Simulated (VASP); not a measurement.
# VASP 6.6.1 run: CsCl

INCAR

```
IBRION = -1
PREC = Accurate
MAXMIX = 5
EDIFF = 1E-7
ISMEAR = -1
LCHARG = .FALSE.
NELMDL = -12
ISIF = 2
NSW = 0
LWAVE = .FALSE.
NBANDS = 15
SIGMA = 0.02
LASPH = .TRUE.
ENCUT = 520
GGA = PE
NELM = 120
LREAL = .FALSE.
```

KPOINTS

```
KPOINTS created by Atomic Simulation Environment
0
Gamma
6 6 6
0 0 0
```

POSCAR

```
Cs Cl
 1.0000000000000000
     0.0000000000000000    3.5022897780000002    3.5415154234999999
     3.5022897780000002    0.0000000000000000    3.5415154234999999
     3.5022897780000002    3.5022897780000002    0.0000000000000000
 Cs  Cl
   1   1
Cartesian
  0.0000000000000000  0.0000000000000000  0.0000000000000000
  3.5022897779999997  3.5022897779999997  3.5415154234999995
```

The recommended PBE PAW datasets give the neutral cell 16 valence electrons.

Command

```
mpirun -np 1 vasp_std
```

OSZICAR

```
N       E                     dE             d eps       ncg     rms          rms(c)
DAV:   1     0.951565822782E+02    0.95157E+02   -0.64711E+03   900   0.891E+02
DAV:   2     0.902247021278E+00   -0.94254E+02   -0.85604E+02  1325   0.158E+02
DAV:   3    -0.700388330039E+01   -0.79061E+01   -0.78782E+01  1173   0.505E+01
DAV:   4    -0.708308346692E+01   -0.79200E-01   -0.79190E-01  1075   0.625E+00
DAV:   5    -0.708414974377E+01   -0.10663E-02   -0.10662E-02  1208   0.731E-01
DAV:   6    -0.708417301234E+01   -0.23269E-04   -0.23269E-04  1131   0.116E-01
DAV:   7    -0.708417358809E+01   -0.57575E-06   -0.57576E-06  1215   0.175E-02
DAV:   8    -0.708417360249E+01   -0.14400E-07   -0.14369E-07  1006   0.303E-03
DAV:   9    -0.708417360335E+01   -0.86015E-09   -0.87253E-09   940   0.706E-04
DAV:  10    -0.708417360358E+01   -0.23510E-09   -0.21869E-09   758   0.327E-04
DAV:  11    -0.708417360362E+01   -0.34788E-10   -0.63592E-10   723   0.177E-04
DAV:  12    -0.708417360365E+01   -0.32742E-10   -0.18863E-10   653   0.954E-05    0.247E+00
DAV:  13    -0.664895858240E+01    0.43522E+00   -0.59825E-01  1068   0.386E+00    0.179E+00
DAV:  14    -0.661653281464E+01    0.32426E-01   -0.17393E-01  1124   0.200E+00    0.116E+00
DAV:  15    -0.663222528124E+01   -0.15692E-01   -0.18915E-02   921   0.884E-01    0.207E-01
DAV:  16    -0.663405878147E+01   -0.18335E-02   -0.40790E-03  1054   0.322E-01    0.133E-01
DAV:  17    -0.663499867416E+01   -0.93989E-03   -0.77439E-04   907   0.181E-01    0.281E-02
DAV:  18    -0.663502012796E+01   -0.21454E-04   -0.22378E-05  1103   0.298E-02    0.991E-03
DAV:  19    -0.663503649810E+01   -0.16370E-04   -0.55132E-06   921   0.163E-02    0.344E-03
DAV:  20    -0.663504471672E+01   -0.82186E-05   -0.80556E-06   914   0.194E-02    0.890E-04
DAV:  21    -0.663504490041E+01   -0.18369E-06   -0.17390E-07  1102   0.289E-03    0.240E-04
DAV:  22    -0.663504492743E+01   -0.27022E-07   -0.58192E-09   716   0.520E-04
   1 F= -.66350449E+01 E0= -.66350449E+01  d E =-.246885E-12
```

From OUTCAR

```
k-points           NKPTS =     30   k-points in BZ     NKDIM =     30   number of bands    NBANDS=     15

   NELECT =      16.0000    total number of electrons

   dimension x,y,z NGX =    40 NGY =   40 NGZ =   40
   dimension x,y,z NGXF=    80 NGYF=   80 NGZF=   80

  energy-cutoff  :      520.00
  volume of cell :       86.88
      direct lattice vectors                 reciprocal lattice vectors
     0.000000000  3.502289778  3.541515423    -0.142763744  0.142763744  0.141182500
     3.502289778  0.000000000  3.541515423     0.142763744 -0.142763744  0.141182500
     3.502289778  3.502289778  0.000000000     0.142763744  0.142763744 -0.141182500

 k-points in reciprocal lattice and weights: KPOINTS created by Atomic Simulation Env
   0.00000000  0.00000000  0.00000000       0.005
   0.16666667  0.00000000  0.00000000       0.037
   0.33333333  0.00000000  0.00000000       0.037
   0.50000000  0.00000000  0.00000000       0.019
   0.16666667  0.16666667  0.00000000       0.009
   0.33333333  0.16666667  0.00000000       0.037
   0.50000000  0.16666667  0.00000000       0.037
  -0.33333333  0.16666667  0.00000000       0.037
   ...

 E-fermi :  -1.0599

 k-point     1 :       0.0000    0.0000    0.0000
  band No.  band energies     occupation
      1     -20.5802      2.00000
      2     -13.4845      2.00000
      3      -7.2999      2.00000
      4      -7.2999      2.00000
      5      -7.2970      2.00000
      6      -1.6366      2.00000
      7      -1.6172      2.00000
      8      -1.6172      2.00000
      9       3.2753      0.00000
     10       5.3745      0.00000
     11       5.4333      0.00000
     12       5.4333      0.00000
     13       6.2897      0.00000
     14       6.3490      0.00000
     15       9.1987      0.00000

 k-point     2 :       0.1667    0.0000    0.0000
  band No.  band energies     occupation
      1     -20.5723      2.00000
      2     -13.4984      2.00000
      3      -7.3267      2.00000
      4      -7.3024      2.00000
      5      -7.3018      2.00000
      6      -1.8037      2.00000
      7      -1.7166      2.00000
      8      -1.7092      2.00000
      9       3.8365      0.00000
     10       5.3049      0.00000
     11       5.6953      0.00000
     12       5.7289      0.00000
     13       6.6663      0.00000
     14       6.7328      0.00000
     15      10.0919      0.00000

 k-point     3 :       0.3333    0.0000    0.0000
  band No.  band energies     occupation
      1     -20.5564      2.00000
      2     -13.5262      2.00000
      3      -7.3822      2.00000
      4      -7.3108      2.00000
      5      -7.3051      2.00000
      6      -2.1055      2.00000
      7      -1.8822      2.00000
      8      -1.8802      2.00000
      9       4.9834      0.00000
     10       5.4889      0.00000
     11       6.4770      0.00000
     12       6.5028      0.00000
     13       7.6443      0.00000
     14       7.7221      0.00000
     15      10.2773      0.00000

 ...

  Total        0.1947407      0.1947407      0.0466489      0.0000000     -0.0000000     -0.0000000
  in kB        3.5912359      3.5912359      0.8602580      0.0000000     -0.0000000     -0.0000000
  external PRESSURE =       2.6809099 kB  Pullay stress =       0.0000000 kB

 POSITION                                       TOTAL-FORCE (eV/Angst)
 -----------------------------------------------------------------------------------
      0.00000      0.00000      0.00000         0.000000      0.000000     -0.000000
      3.50229      3.50229      3.54152         0.000000      0.000000      0.000000
 -----------------------------------------------------------------------------------
    total drift:                                0.000000     -0.000000      0.000000

  FREE ENERGIE OF THE ION-ELECTRON SYSTEM (eV)
  ---------------------------------------------------
  free  energy   TOTEN  =        -6.6350449274 eV

  energy  without entropy=       -6.6350449274  energy(sigma->0) =       -6.63504493
```

It converged. Results: gap between bands v and c on the k mesh 4.87 eV; least direct gap on the k mesh 4.89 eV; pressure 0.3 GPa. Band v is the last that the valence electrons fill when counted band by band, and c is the next.

On sound settings PBE gives a gap of 4.87 eV on its mesh and a pressure of 0.3 GPa for the intended cell.

The run took about 63 s on one core of a shared host (Intel Xeon Platinum 8488C) and held 0.24 GiB at most.
